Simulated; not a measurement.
Run this with the program's Python interface and show what comes out.

`transition_lisb3.py`
```python
"""Pressure at which two phases of LiSb3 cross."""

import warnings

import dft as az
import numpy as np


def reo3(a_site, b_site, a):
    return (
        az.Lattice.cubic(a)
        .space_group(221)
        .atom(a_site, [0, 0, 0])
        .atom(b_site, [0.5, 0, 0])
    )


def fe3al(A, B, a):
    return (
        az.Lattice.fcc(a)
        .space_group(225)
        .atom(A, [0, 0, 0])
        .atom(B, [0.5, 0.5, 0.5])
        .atom(B, [0.25, 0.25, 0.25])
        .primitive()
    )


def run_phase(name, crystal, pressure=0.0):
    calc = (
        crystal.calculation()
        .functional("pbe")
        .basis(500)
        .kpoints(spacing=0.36)
        .occupations("cold", width=0.02)
    )
    calc = calc.relax(force_tolerance=0.01, cell=True, pressure=pressure)
    return calc.run(threads=1)


def volume_per_atom(outcome):
    return abs(np.linalg.det(outcome.lattice.cell_ang)) / len(outcome.lattice.sites)

warnings.simplefilter("ignore")

phases = {}
phases["ReO3"] = reo3("Li", "Sb", 5.11)
phases["Fe3Al"] = fe3al("Li", "Sb", 7.43)

# H = E + PV, with 1 eV per cubic angstrom equal to 160.2 GPa
pressures = [0, 10, 20, 30]
enthalpy, volume = {name: [] for name in phases}, {name: [] for name in phases}
for p in pressures:
    for name, crystal in phases.items():
        o = run_phase(name, crystal, pressure=p)
        volume[name].append(volume_per_atom(o))
        enthalpy[name].append(o.report["energy_sigma0_ev"] / len(o.lattice.sites) + p * volume[name][-1] / 160.21766)
gap = np.array(enthalpy["Fe3Al"]) - np.array(enthalpy["ReO3"])
rows = [(p, va, vb, 1000 * d) for p, va, vb, d in zip(pressures, volume["ReO3"], volume["Fe3Al"], gap)]
print("   P (GPa)  V ReO3 (A^3/atom)  V Fe3Al (A^3/atom)  H(Fe3Al) - H(ReO3) (meV/atom)")
for row in rows:
    print(f"{row[0]:10d}  {row[1]:17.3f}  {row[2]:18.3f}  {row[3]:+29.1f}")
crossings = [p0 - g0 * (p1 - p0) / (g1 - g0) for p0, p1, g0, g1 in zip(pressures, pressures[1:], gap, gap[1:]) if g0 * g1 < 0]
print("crossing near", [round(float(p), 1) for p in crossings], "GPa") if crossings else print("no crossing in this range")
```

`python transition_lisb3.py` gives:
```text
   P (GPa)  V ReO3 (A^3/atom)  V Fe3Al (A^3/atom)  H(Fe3Al) - H(ReO3) (meV/atom)
         0             32.362              25.883                         -394.3
        10             25.978              22.271                         -685.2
        20             23.279              20.132                         -895.7
        30             21.512              18.791                        -1077.6
no crossing in this range
```

At a fixed pressure a relaxation lowers the enthalpy F + PV, while F alone can rise. For the metals among these phases the mesh is modest: differences between phases can be off by up to 40 meV an atom. Only these two structures are compared, at zero temperature and with their symmetry kept; either may be hypothetical, and another phase may be lower than both. Differences under about 40 meV an atom lie within the error of mesh and functional. The cells are prototypes set up for this calculation and needn't exist. Hardware and time: 72 s on 1 thread of Intel(R) Xeon(R) Platinum 8375C CPU @ 2.90GHz (Ice Lake), on a shared host, peak memory 0.52 GiB.
